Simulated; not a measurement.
The elements of this relaxed trial crystal are hidden behind letters.

```
lattice vectors (Å)
   4.1078    0.0000    0.0000
  -2.0539    3.5575    0.0000
   0.0000    0.0000    7.9673
fractional positions
X 0.5000 0.0000 0.0000
X 0.0000 0.5000 0.0000
X 0.5000 0.5000 0.0000
X 0.0000 0.0000 0.5000
X 0.0000 0.0000 0.8782
X 0.0000 0.0000 0.1218
Z 0.3333 0.6667 0.3223
Z 0.6667 0.3333 0.6777
```

Level of theory: DFT PBE, scalar-relativistic, plane waves, PAW. Cutoff 420 eV, Γ-centred 12×12×4 mesh (8-atom cell), Gaussian smearing of 0.10 eV, no spin polarisation.

| Property | Result |
| --- | --- |
| Space group | P-3m1 (No. 164) |
| Conventional cell | a = 4.108 Å, c = 7.967 Å |
| Volume per atom | 14.55 Å³ |
| Density | 4.41 g/cm³ |
| Formation energy | +0.27 eV/atom |
| Gap on the 12×12×4 mesh of the 8-atom cell | 0 eV (a metal) |

Energies are uncorrected and count from the elements' standard states at the same level.

Question: X is an s-block element of period 2 and Z is a p-block element of period 5. Which elements are they?

Answer: X = Be, Z = Te, so the formula is Be3Te. Density times volume gives a mean mass of 4.41 × 14.55/1.6605 = 38.6 u per atom, and this set has 38.7 u. Among the elements that the hints allow, noble gases aside, only these give it. Around Be on a site of symmetry 2/m lie 4 Be at 2.05 Å, 4 Be at 2.27 Å and 2 Te at 2.83 Å; Be on a site of symmetry -3m is surrounded by 6 Te at 2.76 Å and 2 Be at 3.01 Å; around Te lie 9 Be at 2.76–2.86 Å; 1 more site not described.

These runs have no spin–orbit coupling, which can matter for Te. A structure relaxed within its symmetry needn't be a true minimum. Another cell of the same search, in P3, lies 242 meV/atom lower, so this cell isn't the stable form at this level.

Cost: 3 of the runs behind this (PBE cell relaxation; inputs of 8 to 12 atoms) took 26 s to 5.2 min of wall time each, on one thread of Arm Neoverse V2. Launch command: `dft run input.yaml --threads 1 --pin off --max-ram 2560MiB --backend cpu --events-out ev --progress --plain --runs-dir out`. The hosts were shared, so the times are rough. The program was a development build.
